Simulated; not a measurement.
**Structures of Ir₃C: which is lowest?**

Plane-wave DFT with scalar-relativistic PAW potentials, cutoff 420 eV, Γ-centred meshes chosen by cell and gap, Gaussian smearing with energies taken to zero width. Every cell was relaxed (cell and atoms) in a run of its own, within the symmetry of its start. Functional: PBE.

Relaxed structures (starts from databases or built by putting these elements on another compound's sites):
A. Pm-3n, 8 atoms in the computed cell, a = 4.818 Å; sites (symmetry × multiplicity) Ir -4m.2 × 6, C m-3. × 2; start: built
B. Pm-3m, 4 atoms in the computed cell, a = 3.770 Å; sites (symmetry × multiplicity) Ir 4/mm.m × 3, C m-3m × 1; start: built
C. Fm-3m, 4 atoms in the computed cell, a = 5.984 Å; sites (symmetry × multiplicity) Ir -43m × 8 + m-3m × 4, C m-3m × 4; start: built

**Question.** Rank them by energy. Could pressure change the order?

**Answer.**
```csv
structure,group,E − E(lowest) (meV/atom),V (Å³/atom),gap on mesh (eV)
B,Pm-3m,0.0,13.39,0.00
C,Fm-3m,36,13.39,0.00
A,Pm-3n,481,13.98,0.00
```

B is lowest, 36 meV/atom under C. The two lowest differ in volume by under 3 %, too little for a first-order estimate of what pressure does to that pair (other pairs aren't weighed here); with rigid cells even 3 % in favour of the higher one would need about 14 GPa. Other structures may lie lower than all of these, and vibrations aren't counted.

Spin-orbit coupling is left out, which matters for the bands of heavy elements.

Run times: 3 timed runs behind this (PBE cell relaxation; inputs of 4 to 8 atoms) took 30 to 68 s of wall time each, on one thread of Arm Neoverse V2. Launch command: `dft run input.yaml --threads 1 --pin off --max-ram 2560MiB --backend cpu --events-out ev --progress --plain --runs-dir out`. The hosts were shared, and the program was a development build.
